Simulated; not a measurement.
Free-standing sheet of BAsCl2 (a trial structure of the chair type):

```yaml
crystal:
  lattice:
    - [3.50219, 0.00000, 0.00000]
    - [-1.75110, 3.03299, 0.00000]
    - [0.00000, 0.00000, 33.29333]
  periodic: [true, true, false]
  atoms:
    - { symbol: B, position: [0.33333, 0.66667, 0.49025] }
    - { symbol: As, position: [0.66667, 0.33333, 0.47102] }
    - { symbol: Cl, position: [0.33333, 0.66667, 0.54460] }
    - { symbol: Cl, position: [0.66667, 0.33333, 0.40593] }
```

Method: DFT PBE+D3(BJ), scalar-relativistic, plane waves, PAW. Settings: cutoff 420 eV, Γ-centred mesh 9×9×1 on the computed 4-atom cell, Gaussian smearing of 0.02 eV; no spin polarisation. No periodic images along c.

Without a field its gap is 1.66 eV.

Q: An external electric field is applied along +c with the atoms held. How do the gap, the energy and the largest force respond?

A:
```csv
field (V/Å),gap,ΔE (meV/cell),largest force (eV/Å)
-0.20,1.67 eV,-7.0,0.074
+0.10,1.65 eV,-1.5,0.037
+0.20,1.64 eV,-6.4,0.074
+0.35,1.63 eV,-20.1,0.130
```

Cost: 5 timed runs behind this (PBE+D3(BJ) single point; inputs of 4 atoms) needed 21 s to 1.7 min of wall time each (median 22 s), on one thread (processor not recorded). The program was a development build.
